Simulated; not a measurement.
input.yaml

```yaml
crystal:
  lattice:
    - [14.0, 0.0, 0.0]
    - [0.0, 14.4, 0.0]
    - [0.0, 0.0, 14.8]
  atoms:
    - { symbol: Nb, position: [0.5, 0.5, 0.5], spin: 3.0 }
  symmetry: { detect: false, time_reversal: true }
hamiltonian:
  xc: pbe
  pseudopotentials:
    kind: paw
    paw:
      Nb: "pseudopotentials/Nb.paw"
basis:
  ecutwfc: 420
  fft_grid_basis: typed
kpoints:
  mp_grid: { grid: [1, 1, 1], shift: [0, 0, 0] }
magnetization:
  spin_polarized: true
scf:
  occupations: { method: fermi_dirac, width: 0.01 }
```

Terminal output

```
Engine: dft, aarch64-unknown-linux-gnu
Pseudopotentials: kind: paw
Pseudopotential: Nb, paw, valence charge 13, recommended cutoff 420 eV (normal) 
Functional definition: PBE
  parameter kappa = 0.804
  parameter beta = 0.06672455060314922
  exchange = pbe_x(kappa = kappa, mu = beta*pi^2/3)
  correlation = pbe_c(beta = beta)
Crystal: 1 atoms, lattice volume = 2983.680 Å³
Basis set: ecut = 420 eV, 58327 PW (Γ)
Bands: 12, of which v1, the nominal top of the filled ones, is band 7 counted from 1 (6 counted from 0)
Symmetry: 1 space group operations
k-points: 1
Non-local potential: Nb, projectors of the file, l = 0: 3, l = 1: 2, l = 2: 2, l = 3: 1
PAW form: soft (Blöchl's): semilocal exchange-correlation on the pseudo side does not see the compensation charge
PAW one-centre angular grid: Nb, 590 points (default); XC on 64 Gauss nodes
Initial density: superposition of atomic densities (neutral atoms: chi_scale 0, normalization atom)
Starting moments: Σ|m| = 3 μB on 1 of 1 site
Initial wavefunctions: pseudopotential atomic-orbital guess
Functional: x = pbe(κ = 0.804, μ = 0.2195149727645171), c = pbe(β = 0.06672455060314922)
iter 1 solved again at ethr=2.31e-4 eV; its pass at ethr=3.10e-3 eV (dr2=3.00e-2 eV) is discarded
SCF iter   1: F=—  HF=-4544.716950 eV  |F-HF|=—  |Δ(HF+E_count)|=         —  Δρ=3.57e-3 (↑3.57e-3 ↓3.06e-3)  dr2=3.38e-2  dr2_m=3.00e-1  M=5.000 μB ∫|m|=5.001 μB  β_m=0.30  ethr=2.31e-4  ⟨swp⟩=1.5  Hψ=184  notcnv=0
Mixer restart at iter 1: flushing history
spin=Collinear: Resta preconditioning applied to the charge; magnetization (m = ρ↑ − ρ↓) channel mixes plain (no charge-response kernel on spin).
SCF iter   2: F=—  HF=-4544.971722 eV  |F-HF|=—  |Δ(HF+E_count)|=   2.55e-1  Δρ=2.35e-3 (↑2.35e-3 ↓2.13e-3)  dr2=8.73e-3  dr2_m=1.38e-1  M=5.000 μB ∫|m|=5.001 μB  β_m=0.59  ethr=2.31e-4  ⟨swp⟩=2.5  Hψ=39  notcnv=0
SCF iter   3: F=—  HF=-4545.327329 eV  |F-HF|=—  |Δ(HF+E_count)|=         —  Δρ=2.82e-3 (↑2.82e-3 ↓1.97e-4)  dr2=7.78e-2  dr2_m=5.52e-2  M=5.000 μB ∫|m|=5.001 μB  β_m=1.00  ethr=6.71e-5  ⟨swp⟩=4.0  Hψ=61  notcnv=0  κ⁻¹=1.0e0(r=1)
SCF iter   4: F=—  HF=-4545.293126 eV  |F-HF|=—  |Δ(HF+E_count)|=   3.42e-2  Δρ=1.75e-4 (↑1.75e-4 ↓1.06e-4)  dr2=7.33e-4  dr2_m=3.98e-4  M=5.000 μB ∫|m|=5.001 μB  β_m=0.59  ethr=3.85e-4  ⟨swp⟩=3.0  Hψ=58  notcnv=0  defer=2
SCF iter   5: F=—  HF=-4545.294358 eV  |F-HF|=—  |Δ(HF+E_count)|=   1.23e-3  Δρ=7.97e-5 (↑7.97e-5 ↓5.62e-5)  dr2=9.28e-5  dr2_m=1.02e-4  M=5.000 μB ∫|m|=5.001 μB  β_m=0.74  ethr=5.64e-6  ⟨swp⟩=3.5  Hψ=61  notcnv=0  defer=2
SCF iter   6: F=—  HF=-4545.294977 eV  |F-HF|=—  |Δ(HF+E_count)|=   6.18e-4  Δρ=2.74e-5 (↑2.74e-5 ↓1.49e-5)  dr2=3.61e-5  dr2_m=6.68e-6  M=5.000 μB ∫|m|=5.001 μB  β_m=0.70  ethr=7.14e-7  ⟨swp⟩=2.5  Hψ=48  notcnv=0  defer=2
SCF iter   7: F=—  HF=-4545.295061 eV  |F-HF|=—  |Δ(HF+E_count)|=   8.40e-5  Δρ=3.64e-6 (↑3.64e-6 ↓1.09e-6)  dr2=4.22e-7  dr2_m=9.42e-8  M=5.000 μB ∫|m|=5.001 μB  β_m=0.85  ethr=2.78e-7  ⟨swp⟩=3.0  Hψ=49  notcnv=0  defer=2
SCF iter   8: F=—  HF=-4545.295066 eV  |F-HF|=—  |Δ(HF+E_count)|=   5.27e-6  Δρ=1.99e-6 (↑1.99e-6 ↓2.83e-7)  dr2=7.12e-8  dr2_m=3.18e-8  M=5.000 μB ∫|m|=5.001 μB  β_m=0.92  ethr=3.25e-9  ⟨swp⟩=2.0  Hψ=40  notcnv=0  defer=2
SCF iter   9: F=—  HF=-4545.295067 eV  |F-HF|=—  |Δ(HF+E_count)|=   6.08e-7  Δρ=2.06e-6 (↑2.06e-6 ↓2.52e-7)  dr2=8.30e-8  dr2_m=3.03e-8  M=5.000 μB ∫|m|=5.001 μB  β_m=0.96  ethr=5.48e-10  ⟨swp⟩=2.0  Hψ=43  notcnv=0  defer=2
SCF iter  10: F=—  HF=-4545.295067 eV  |F-HF|=—  |Δ(HF+E_count)|=   2.72e-7  Δρ=1.52e-6 (↑1.52e-6 ↓7.49e-7)  dr2=7.49e-8  dr2_m=1.99e-8  M=5.000 μB ∫|m|=5.001 μB  β_m=0.98  ethr=5.48e-10  ⟨swp⟩=3.0  Hψ=51  notcnv=0  defer=2
SCF iter  11: F=—  HF=-4545.295067 eV  |F-HF|=—  |Δ(HF+E_count)|=   1.94e-7  Δρ=5.09e-7 (↑5.09e-7 ↓1.79e-7)  dr2=6.37e-9  dr2_m=1.98e-9  M=5.000 μB ∫|m|=5.001 μB  β_m=0.99  ethr=5.48e-10  ⟨swp⟩=3.0  Hψ=50  notcnv=0  defer=2
SCF iter  12: F=-4545.295067 eV  HF=-4545.295067 eV  |F-HF|=5.37e-9  |Δ(HF+E_count)|=   3.56e-8  Δρ=1.38e-6 (↑1.38e-6 ↓6.23e-8)  dr2=3.77e-8  dr2_m=1.30e-8  M=5.000 μB ∫|m|=5.001 μB  ethr=4.90e-11  ⟨swp⟩=1.0  Hψ=80  notcnv=0
SCF 1 converged in 12 iterations: F = -4545.295067 eV  dr2 = 3.77e-8
iteration 12: the least curvature of the free energy that was read at this close is 0.002 (0.099 in the run's own bands): near zero (its residual is 0.005), and the free energy falls along no way that was tried (none was if the reading's last walks met no value under 0.05)
smearing (spin ↑): bands 8 to 9 share 1.000 electrons (bands counted from 0; each is filled to between 0.4999 and 0.5001 of a full level; at each k-point the levels lie within 7.9e-6 eV, against a smearing width of 0.0100 eV). The entropy term TS of this state is 0.0139 eV
SCF converged after 12 iterations
Magnetization: 5.0000 μB (9.0000 up, 4.0000 down)
Absolute magnetization: 5.0011 μB (∫|ρ↑−ρ↓|, with the PAW one-centre terms)
Spin contamination: 0.0007 ħ² per cell (⟨S²⟩ above its minimum at these occupations)
Per-site moments (μB) at R_I (Å): [(4.999787412144957, 5.775)]
Free energy (F): -4545.295067 eV
Harris-Foulkes:  -4545.295067 eV  (|F-HF|=5.37e-9)
Internal energy: -4545.281204 eV  (E = F + TS)
E sigma→0 (E₀):  -4545.288136 eV
Entropy (-TS):   -0.013863 eV (-13.863 meV/atom)
Fermi energy:    -3.390194 eV
--- Per-component energies (eV) ---
  E_band       = -335.713945
  E_kinetic    = 392.433935
  E_local      = -2619.621205  (includes V_loc(G=0)·N_el)
  E_nonlocal   = 127.826338
  E_hartree    = 1040.072780
  E_xc         = -170.436383
  E_vxc        = -206.041373  (∫ρ·V_xc dr)
  E_paw        = -3075.937358  (= ΣΔE_a)
  E_vpaw       = -110.456803  (= ΣTr[D̂ρ^β])
  E_aug_tail   = 0.000008  (compensation charges beyond the density's cutoff)
  E_ewald      = -239.619320
  E_smearing   = -0.013863  (= −TS)
  E_closure    = 0.000000  (closes the sum)
  Σ components = -4545.295067   (vs F -4545.295067, Δ=0.00e0)
--- Band table (eV) ---
  k-point 0 ↑: bands = ["-58.5041", "-34.7717", "-34.7716", "-34.7714", "-4.3138", "-3.6480", "-3.6478", "-3.6477", "-3.3902", "-3.3902", "-1.2013", "-1.1999"]
  k-point 0 ↓: bands = ["-56.5832", "-32.5551", "-32.5548", "-32.5545", "-1.6832", "-0.9882", "-0.9877", "-0.7117", "-0.7114", "-0.7110", "0.2255", "0.7029"]
```

Launched by

```sh
dft run input.yaml --threads 4 --pin off --max-ram 8192MiB --backend cpu --events-out ev --progress --plain --runs-dir out
```

On 4 threads of Arm Neoverse N1 (shared host) this took about 48 s of wall time and 190 s of CPU time, with 1.6 GiB at the peak.
